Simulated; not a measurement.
NaH, CsCl type, relaxed with r2SCAN. Space group Pm-3m (No. 221), cubic; conventional cell a = 2.932 Å, 12.61 Å³ an atom. Na is surrounded by 8 H at 2.54 Å; H is surrounded by 8 Na at 2.54 Å.

```
Na H
1.0
     2.93239    0.00000    0.00000
     0.00000    2.93239    0.00000
     0.00000    0.00000    2.93239
Na H
1 1
Cartesian
  0.0000 0.0000 0.0000
  1.4662 1.4662 1.4662
```

4 runs of the program on this cell differ in the functional (and in the settings that go with it). Levels are in eV from each run's valence top; v1 is the last filled band, c1 the first empty one.

Run A, mean stress 0.0 GPa (compression positive):
```tsv
point	v2	v1	c1	c2
Γ	-25.39	-6.08	9.87	11.94
X	-25.37	-3.56	1.60	12.14
M	-25.35	-1.84	4.85	4.85
```

Run B, mean stress +0.3 GPa (compression positive):
```tsv
point	v2	v1	c1	c2
Γ	-27.01	-6.60	10.29	12.16
X	-26.99	-3.84	1.88	12.49
M	-26.98	-1.96	5.24	5.24
```

Run C, mean stress +0.2 GPa (compression positive):
```tsv
point	v2	v1	c1	c2
Γ	-27.54	-6.79	11.47	13.25
X	-27.53	-3.95	2.91	13.66
M	-27.51	-2.02	6.29	6.29
```

Run D, mean stress -1.5 GPa (compression positive):
```tsv
point	v2	v1	c1	c2
Γ	-24.73	-6.28	8.68	10.55
X	-24.71	-3.64	0.58	10.81
M	-24.70	-1.87	3.88	3.88
```

Q: Match the runs to LDA, r2SCAN, HSE06, DDH-PBE0.

A: A is r2SCAN, B is HSE06, C is DDH-PBE0, D is LDA. In order of the gap: LDA 0.58, r2SCAN 1.60, HSE06 1.88, DDH-PBE0 2.91 eV.

The calculation is spin-unpolarised, and the structure need not be a phase that has been made.

The stress of a hybrid is loosely converged in these runs.

The meshes of the hybrids are coarse, so their gaps aren't converged to the digits shown.

Timing: 8 timed runs behind this (inputs of 2 atoms) took 1.3 to 45 s of wall time each (median 8.4 s), on 2 threads of Intel Xeon at 2.5 GHz (Skylake/Cascade Lake). Among them: LDA single point, 1.3 s; PBE band structure, 1.4 s; r2SCAN single point, 2.4 s; r2SCAN relaxation, 6 s; PBE relaxation, 11 s; HSE06 single point, 36 s. This isn't a like-for-like benchmark. The hosts were shared with other jobs. The program was a development build.
